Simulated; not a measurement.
All numbers below come from an electronic-structure code, DFT PBE, scalar-relativistic, plane waves, PAW. Settings: cutoff 420 eV, Γ-centred meshes spaced at most about 0.3 Å⁻¹, and about 0.25 Å⁻¹ or finer for metals (2π included), Gaussian smearing. No spin polarisation.

Temperature and zero-point effects are left out.

Two relaxed structures of Ge2W3:

A. Space group Pm-3m (No. 221), cubic, a = 4.611 Å. Around Ge on its first site lie 12 W at 3.26 Å; Ge on its second site has 6 W at 2.31 Å; W is surrounded by 2 Ge at 2.31 Å, 4 Ge at 3.26 Å and 8 W at 3.26 Å.

B. Space group P-3m1 (No. 164), trigonal, a = 4.294 Å, c = 5.354 Å. Ge is surrounded by 8 W at 2.55–2.75 Å and 3 Ge at 3.28 Å; W on a site of symmetry -3m is surrounded by 6 Ge at 2.70 Å and 6 W at 2.99 Å; around W on a site of symmetry 3m lie 4 Ge at 2.55–2.60 Å, 1 Ge at 2.75 Å, 3 W at 2.99 Å and 3 W at 3.18 Å.

Question: Which would you expect to be lower, and how large is the difference?

Answer: B is lower, by 1.08 eV/atom. A has space group Pm-3m (No. 221), 19.6 Å³/atom and no gap on its mesh; B has space group P-3m1 (No. 164), 17.1 Å³/atom and no gap. Counting Ge atoms around W (those within 1.25 times the shortest such distance or 1.15 times the sum of covalent radii, 1.27 where that leaves under three; a plus sign parts nearer from farther groups; a slash parts the counts of unlike sites), A has W 2+4 and B has W 5/6. The denser one is the lower, and pressure would at first widen the difference. Even the lower one lies +0.79 eV/atom against the reference forms of the elements (uncorrected), so neither is stable at this level. Both come from invented guesses. The lowest form computed isn't among them: it has Ge and W ordered on bcc sites, space group R-3m (No. 166), 16.0 Å³/atom and lies 0.39 eV/atom below the best shown.

Spin–orbit coupling, which can matter for W, is left out. Cells relaxed within their symmetry can be saddle points. Some structure types and database cells were kept out of the candidates from the start, so a known form may be missing.
